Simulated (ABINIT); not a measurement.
The system is TiAs.

```
Ti As
1.0
     0.00000    2.88157    2.88157
     2.88157    0.00000    2.88157
     2.88157    2.88157    0.00000
Ti As
1 1
Direct
  0.00000 0.00000 0.00000
  0.75000 0.75000 0.75000
```

The cell was built by a generator and needn't be a form met in nature.

| Property | Result |
| --- | --- |
| Program | ABINIT 10.8.3 (patched build) |
| Task | relaxation of cell and atoms |
| Functional | PBE |
| Dispersion | D3 |
| Potentials or basis | JTH PAW PBE v2.0 sp |
| Cutoff | 408 eV |
| k mesh | 6 × 6 × 6 |
| Occupations | fermi-dirac, width 0.05 eV |
| Spin | no spin polarisation |

At the start: pressure -1.6 GPa; volume 23.93 Å³/atom.

**Question.** Where does the relaxation end?

**Answer.** Over 4 steps the energy falls by 2.6 meV/atom and the volume is 23.43 Å³/atom (-2.1 %); space group F-43m (No. 216, to 0.05 Å).

Step by step:
```
step  energy change (eV)  largest force (eV/Å)  pressure (GPa)  volume (Å³)
   1              0.0000                0.0000           -1.62        47.85
   2             -0.0021                0.0000           -1.24        47.62
   3             -0.0051                0.0000            0.02        46.85
   4             -0.0051                0.0000            0.00        46.86
```

Final structure:
```
CELL_PARAMETERS angstrom
0.00000 2.86145 2.86145
2.86145 0.00000 2.86145
2.86145 2.86145 0.00000
ATOMIC_POSITIONS crystal
Ti 0.00000 0.00000 0.00000
As 0.75000 0.75000 0.75000
```

Caveat: this set keeps more shells in the core, which shifts pressures and gaps; pairwise dispersion overbinds metals, which lowers pressure and volume.

Time and hardware: the PBE+D3 cell relaxation behind this (2 atoms in its input) took 36 s of wall time on one thread of Arm Neoverse V1. The command was `abinit run.abi > log 2>&1`. The host was shared with other jobs.
